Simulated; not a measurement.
## NaScSe2, a known structure type with other elements, at an estimated volume

```xyz
4
Lattice="4.0408 0.0000 0.0000 -2.0204 3.4994 0.0000 -2.0204 1.1665 7.1895" Properties=species:S:1:pos:R:3 pbc="T T T"
Na    0.0000    0.0000    0.0000
Sc    0.0000    2.3329    3.5948
Se   -2.0204    3.4994    5.1786
Se    2.0204    1.1665    2.0109
```

The numbers come from plane-wave PAW DFT: r2SCAN, no spin polarisation, 500 eV, 7×7×7 Γ-centred k points, fermi-dirac occupations (width 0.0373 eV). Nothing was relaxed.

- Stress: The pressure is -5.0 GPa (compression positive), so with the atoms held at these fractions the cell would first shrink.
- Contacts: Sc–Se at 2.82 Å: least valence density 0.24 e/Å³ and ELF 0.28 there. Na–Se at 3.08 Å: least valence density 0.06 e/Å³ and ELF 0.03 there, a closed-shell (ionic or weak) contact. These are pseudo-fields; inside the PAW spheres they differ from the all-electron ones.
- Band edges: Within 0.7 eV of the edges, the states project mainly on Se p (94 %) below the gap and on Sc d (90 %) above it.
- Charges: Bader charges in e: Na +0.87, Sc +1.85, Se -1.36. In the mean Sc gives up most and Se takes most.
- Forces: The largest is on Se4 (and as large on other atoms): 0.58 eV/Å, components (0.00, 0.00, 0.58). It makes 56° with the line to a nearest neighbour, Sc2 at 2.82 Å.
- Electronic structure: The gap is 1.67 eV, indirect (the least direct gap found is 2.21 eV).

Origin: a known structure type with other elements, at an estimated volume, so it need not be a known compound.

Timing: the run behind this (4 atoms in its input) took 48 s of wall time on one thread (processor not recorded). The program was a development build.
